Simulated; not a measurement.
# CsFeF3, perovskite type: two electronic states of one cell

Aim: solve CsFeF3, perovskite type (a structure type of another compound, with these elements put in) from each of its saved states, at one geometry and mesh, and see which is lowest and how they differ.

Program: an electronic-structure code. Level of theory: DFT, PBE, with U_eff = 6.27 eV on Fe d, plane waves, PAW. These are calculated values, not measurements.

### Step 1. The cell

It takes space group Pm-3m (No. 221, cubic). The conventional cell has a = 4.302 Å, b = 4.302 Å, c = 4.302 Å, α = 90.00°, β = 90.00°, γ = 90.00°. Around Fe (site symmetry m-3m) lie 6 F at 2.15 Å. F (site symmetry 4/mmm) is surrounded by 2 Fe at 2.15 Å and 4 Cs at 3.04 Å. Cs (site symmetry m-3m) has 12 F at 3.04 Å as nearest neighbours.

As a file:

```
Fe F Cs
1.0
     0.00000    4.30226    4.30226
     4.30226    0.00000    4.30226
     4.30226    4.30226    0.00000
Fe F Cs
2 6 2
Direct
  0.00000 0.00000 0.00000
  0.50000 0.50000 0.50000
  0.75000 0.25000 0.25000
  0.25000 0.75000 0.75000
  0.25000 0.75000 0.25000
  0.75000 0.25000 0.75000
  0.25000 0.25000 0.75000
  0.75000 0.75000 0.25000
  0.25000 0.25000 0.25000
  0.75000 0.75000 0.75000
```

The states: A, Fe1 up, Fe2 up (collinear spin); B, Fe1 up, Fe2 down (collinear spin). Each run reads its own saved solution as saved_state.

### Step 2. State A: the run

File input.yaml:

```yaml
crystal:
  lattice:
    - [0.0, 4.302256, 4.302256]
    - [4.302256, 0.0, 4.302256]
    - [4.302256, 4.302256, 0.0]
  symmetry: { detect: false, time_reversal: true }
  atoms:
    - { symbol: Fe, position: [0.0, 0.0, 0.0], spin: 4.0 }
    - { symbol: Fe, position: [0.5, 0.5, 0.5], spin: 4.0 }
    - { symbol: F, position: [0.75, 0.25, 0.25] }
    - { symbol: F, position: [0.25, 0.75, 0.75] }
    - { symbol: F, position: [0.25, 0.75, 0.25] }
    - { symbol: F, position: [0.75, 0.25, 0.75] }
    - { symbol: F, position: [0.25, 0.25, 0.75] }
    - { symbol: F, position: [0.75, 0.75, 0.25] }
    - { symbol: Cs, position: [0.25, 0.25, 0.25] }
    - { symbol: Cs, position: [0.75, 0.75, 0.75] }
kpoints:
  mp_grid: { grid: [5, 5, 5], shift: [0, 0, 0] }
magnetization:
  spin_polarized: true
scf:
  occupations: { method: gaussian, width: 0.0158 }
  lower_state_search: "off"
  max_iter: 200
hamiltonian:
  pseudopotentials: { kind: paw }
  xc: pbe
  hubbard:
    projectors: all-electron-ortho-atomic
    sites: [{ species: Fe, l: d, u_eff: 6.27 }]
basis:
  ecutwfc: 420
  fft_grid_basis: typed
output:
  forces: true
  stress: true
  eigenvalues: true
  bader: true
  populations: true
  elf: true
  write_potential: true
  volumetric_format: npy
  dos:
    e_range: [-12, 8]
    de: 0.05
    projected: { site_lists: { Cs: [Cs], F: [F], Fe: [Fe] } }
checkpoint:
  read: saved_state
```

Log (excerpt; [...] marks lines left out):

```text
Warning: checkpoint.read: basis.xc_grid differs: saved 1, current 2 (points along each axis for each point of the dense box; where the key is left out runs that use forces, runs that use the stress, dielectric runs by a finite field, finite-displacement phonons, runs of [...]
Warning: RAYON_NUM_THREADS=2 ignored (pool sized by the plan → 2); use --threads N
Fe: projections on atomic orbitals take those of the free atom [Ne] 3s2 3p6 3d6 4s2, of charge +0.00 (hamiltonian.pseudopotentials.projection_atoms); the dataset's partial waves leave at most 1.1e-6 of an orbital's norm unspanned inside its sphere
F: projections on atomic orbitals take those of the free atom [He] 2s2 2p5, of charge +0.00 (hamiltonian.pseudopotentials.projection_atoms); the dataset's partial waves leave at most 1.6e-8 of an orbital's norm unspanned inside its sphere
Cs: projections on atomic orbitals take those of the free atom [Kr 4d10] 5s2 5p6 6s1, of charge +0.00 (hamiltonian.pseudopotentials.projection_atoms); the dataset's partial waves leave at most 8.5e-6 of an orbital's norm unspanned inside its sphere
[...]
Pseudopotentials: kind: paw
Pseudopotential: Fe, paw, valence charge 16, recommended cutoff 420 eV (normal), Fe.paw
Pseudopotential: F, paw, valence charge 7, recommended cutoff 420 eV (normal), F.paw
Pseudopotential: Cs, paw, valence charge 9, recommended cutoff 420 eV (normal), Cs.paw
Functional definition: PBE
[...]
Crystal: 10 atoms, lattice volume = 159.264 Å³
[...]
  atom   1  Fe    -0.00000019    -0.00000004     0.00000001
  atom   2  Fe     0.00000007     0.00000007     0.00000002
  atom   3  F     -0.35854299     0.00712280     0.01194219
  atom   4  F      0.35854300    -0.00712280    -0.01194220
  atom   5  F      0.00724222     0.18539846     0.05938978
  atom   6  F     -0.00724220    -0.18539846    -0.05938978
  atom   7  F      0.01224243     0.05941591     0.17614422
  atom   8  F     -0.01224242    -0.05941592    -0.17614423
[...]
--- Stress (GPa, compression-positive) ---
        2.175466       0.051778       0.089546
        0.051907       2.763015      -0.454907
        0.089565      -0.454879       2.777886
  P = ⅓ Tr σ = 2.5721 GPa (25.721 kbar)
--- Band table (eV; the first three rows and the last of 126) ---
[...]
Occupation matrices written to <dir>
--- Löwdin populations: 10 sites ---
  site symbol       q [e]    m [muB]
     0     Fe     14.5489     3.8413
     1     Fe     14.5492     3.8412
     2      F      7.7041     0.0492
     3      F      7.7041     0.0492
     4      F      7.7047     0.0464
     5      F      7.7047     0.0464
     6      F      7.7047     0.0463
     7      F      7.7047     0.0463
     8     Cs      8.1430     0.0023
     9     Cs      8.1430     0.0023
  spilling = 0.004224 (of n_electrons = 92.000000)
--- Bader charges: 10 sites ---
  site symbol  charge [e]  shift [e]    m [muB]
     0     Fe      1.5832     0.0018     3.8093
     1     Fe      1.5833     0.0018     3.8096
     2      F     -0.8274     0.0006     0.0675
     3      F     -0.8274     0.0006     0.0675
     4      F     -0.8260     0.0006     0.0610
     5      F     -0.8260     0.0006     0.0610
     6      F     -0.8259     0.0006     0.0608
     7      F     -0.8259     0.0006     0.0608
     8     Cs      0.8960     0.0000     0.0012
     9     Cs      0.8960     0.0000     0.0012
  estimated error of the sums over rays = 2.0e-4 e
```

It took 1.8 min on 2 threads of an x86-64 CPU, shared host; peak memory 1.2 GiB.

### Step 3. State A: levels and charges

Counts of states in windows (eV from the Fermi level; tetrahedra), total and projected:

```
from    to  total     up  down  Cs p    F p  Fe d
-9.0  -8.0   2.00   1.95  0.04  0.55   0.47  0.96
-8.0  -7.0  13.55   7.83  5.73  7.94   2.28  3.09
-7.0  -6.0   6.31   5.03  1.28  1.62   1.78  2.60
-6.0  -5.0   7.97   3.61  4.36  0.48   5.50  1.76
-5.0  -4.0  10.36   3.99  6.36  0.43   8.62  1.04
-4.0  -3.0  16.62  10.42  6.20  0.85  14.53  1.08
-3.0  -2.0   3.15   1.15  2.00  0.01   1.40  1.71
-2.0  -1.0   0.00   0.00  0.00  0.00   0.00  0.00
-1.0   0.0   0.00   0.00  0.00  0.00   0.00  0.00
 0.0   1.0   0.00   0.00  0.00  0.00   0.00  0.00
 1.0   2.0   0.00   0.00  0.00  0.00   0.00  0.00
 2.0   3.0   0.06   0.06  0.00  0.00   0.00  0.00
 3.0   4.0   6.18   0.29  5.89  0.01   0.19  5.43
 4.0   5.0   2.65   0.88  1.77  0.03   0.19  1.21
 5.0   6.0   3.65   1.21  2.45  0.02   0.30  0.86
```

On the mesh the valence top lies at -2.21 eV and the conduction bottom at 2.21 eV on this scale.

Gathered by element (positive charge: electrons given up): Löwdin charges also hold the electrons that the projection spills.

```
element  atoms  Bader charge (e)  Bader volume (Å³)  Löwdin charge (e)  Bader moment, size (μB)
     Fe      2             +1.58               10.2              +1.45                     3.81
      F      6             -0.83       13.6 to 13.7              -0.70             0.06 to 0.07
     Cs      2             +0.90               28.5              +0.86                     0.00
```

The Löwdin projection spills 0.4 % of the electrons and depends on the orbitals chosen; where it disagrees with Bader's partition, neither is an observable.

Eigenvalues of the corrected shells' occupation matrices:

```
atom  shell  spin               eigenvalues
 Fe1      d    up  1.00 1.00 1.00 1.00 1.00
 Fe1      d  down  0.02 0.02 0.05 0.06 1.00
 Fe2      d    up  1.00 1.00 1.00 1.00 1.00
 Fe2      d  down  0.02 0.02 0.06 0.06 1.00
```

The main site moments: Fe1 up, Fe2 up.

### Step 4. State B: the run

input.yaml, as its differences from that of step 2:

```diff
@@ -8,3 +8,3 @@
     - { symbol: Fe, position: [0.0, 0.0, 0.0], spin: 4.0 }
-    - { symbol: Fe, position: [0.5, 0.5, 0.5], spin: 4.0 }
+    - { symbol: Fe, position: [0.5, 0.5, 0.5], spin: -4.0 }
     - { symbol: F, position: [0.75, 0.25, 0.25] }
@@ -19,2 +19,13 @@
   mp_grid: { grid: [5, 5, 5], shift: [0, 0, 0] }
+  band_path:
+    path:
+      - [0.0, 0.0, 0.0]
+      - [0.5, 0.0, 0.5]
+      - [0.5, 0.5, 1.0]
+      - [0.0, 0.0, 0.0]
+      - [1.0, 1.0, 1.0]
+      - [0.5, 0.0, 0.5]
+      - [1.0, 1.0, 1.0]
+      - [0.5, 0.5, 1.0]
+    npoints: 8
 magnetization:
```

Log (excerpt; [...] marks lines left out):

```text
Warning: checkpoint.read: basis.xc_grid differs: saved 1, current 2 (points along each axis for each point of the dense box; where the key is left out runs that use forces, runs that use the stress, dielectric runs by a finite field, finite-displacement phonons, runs of [...]
Warning: RAYON_NUM_THREADS=2 ignored (pool sized by the plan → 2); use --threads N
Fe: projections on atomic orbitals take those of the free atom [Ne] 3s2 3p6 3d6 4s2, of charge +0.00 (hamiltonian.pseudopotentials.projection_atoms); the dataset's partial waves leave at most 1.1e-6 of an orbital's norm unspanned inside its sphere
F: projections on atomic orbitals take those of the free atom [He] 2s2 2p5, of charge +0.00 (hamiltonian.pseudopotentials.projection_atoms); the dataset's partial waves leave at most 1.6e-8 of an orbital's norm unspanned inside its sphere
[...]
  P = ⅓ Tr σ = 2.4131 GPa (24.131 kbar)
--- Band table (eV; the first three rows and the last of 126) ---
[...]
Occupation matrices written to <dir>
--- Löwdin populations: 10 sites ---
  site symbol       q [e]    m [muB]
     0     Fe     14.5547     3.8210
     1     Fe     14.5547    -3.8211
     2      F      7.7031     0.0004
     3      F      7.7031     0.0004
     4      F      7.7032     0.0047
     5      F      7.7032     0.0047
     6      F      7.7031    -0.0052
     7      F      7.7031    -0.0052
     8     Cs      8.1428     0.0000
     9     Cs      8.1428     0.0000
  spilling = 0.004199 (of n_electrons = 92.000000)
--- Bader charges: 10 sites ---
  site symbol  charge [e]  shift [e]    m [muB]
     0     Fe      1.5807     0.0018     3.7838
     1     Fe      1.5807     0.0018    -3.7837
     2      F     -0.8257     0.0006     0.0008
     3      F     -0.8257     0.0006     0.0008
     4      F     -0.8255     0.0006     0.0085
     5      F     -0.8255     0.0006     0.0085
     6      F     -0.8256     0.0006    -0.0092
     7      F     -0.8256     0.0006    -0.0092
     8     Cs      0.8961     0.0000     0.0000
     9     Cs      0.8961     0.0000     0.0000
  estimated error of the sums over rays = 2.0e-4 e
```

It took 1.8 min on 2 threads of an x86-64 CPU, shared host; peak memory 1.5 GiB.

### Step 5. State B: levels and charges

States per cell by energy window, from dos.tsv and pdos.tsv (tetrahedra; eV from the Fermi level):

```
from    to  total    up  down  Cs p    F p  Fe d
-9.0  -8.0   2.26  1.12  1.14  1.11   0.46  0.66
-8.0  -7.0  14.05  7.04  7.01  7.49   2.45  3.86
-7.0  -6.0   5.98  3.00  2.99  1.53   1.97  2.15
-6.0  -5.0   7.79  3.90  3.90  0.48   5.58  1.53
-5.0  -4.0  12.27  6.14  6.14  0.48  10.55  0.98
-4.0  -3.0  15.59  7.82  7.80  0.78  12.94  1.68
-3.0  -2.0   2.00  1.00  1.00  0.01   0.59  1.38
-2.0  -1.0   0.00  0.00  0.00  0.00   0.00  0.00
-1.0   0.0   0.00  0.00  0.00  0.00   0.00  0.00
 0.0   1.0   0.00  0.00  0.00  0.00   0.00  0.00
 1.0   2.0   0.00  0.00  0.00  0.00   0.00  0.00
 2.0   3.0   0.05  0.03  0.03  0.00   0.00  0.00
 3.0   4.0   6.29  3.15  3.14  0.02   0.22  5.31
 4.0   5.0   2.85  1.42  1.43  0.02   0.19  1.75
 5.0   6.0   3.83  1.92  1.91  0.03   0.32  0.48
```

On the mesh the valence top lies at -2.47 eV and the conduction bottom at 2.47 eV on this scale.

By element, from the tables in the log (a charge is positive for electrons lost): Löwdin charges also hold the electrons that the projection spills.

```
element  atoms  Bader charge (e)  Bader volume (Å³)  Löwdin charge (e)  Bader moment, size (μB)
     Fe      2             +1.58               10.2              +1.45                     3.78
      F      6             -0.83               13.6              -0.70             0.00 to 0.01
     Cs      2             +0.90               28.5              +0.86                     0.00
```

Löwdin charges rest on a small set of atomic orbitals that misses 0.4 % of the electrons, so they need not add up to the cell's charge and can differ from Bader's even in sign.

Occupation eigenvalues of the Hubbard shells:

```
atom  shell  spin               eigenvalues
 Fe1      d    up  1.00 1.00 1.00 1.00 1.00
 Fe1      d  down  0.02 0.02 0.06 0.07 1.00
 Fe2      d    up  0.02 0.02 0.06 0.07 1.00
 Fe2      d  down  1.00 1.00 1.00 1.00 1.00
```

The main site moments: Fe1 up, Fe2 down.

### Step 6. The states side by side

```
state  free energy (meV/atom)  largest site moment (μB)  size of the net moment (μB/cell)  gap (eV)  pressure (GPa)  largest force (eV/Å)  SCF cycles
    A                     3.0                      3.55                              8.00      4.42             2.6                  0.36          11
    B                     0.0                      3.54                              0.00      4.95             2.4                  0.26          10
```

**Reading.** State B wins by 3.0 meV per atom over A. Gaps that take in a band path and gaps read on the mesh alone aren't sampled alike. Every run converged, so convergence alone does not show that a state is the lowest.

Keep in mind: gaps of Fe, Co and Ni magnets can come out low on these datasets.
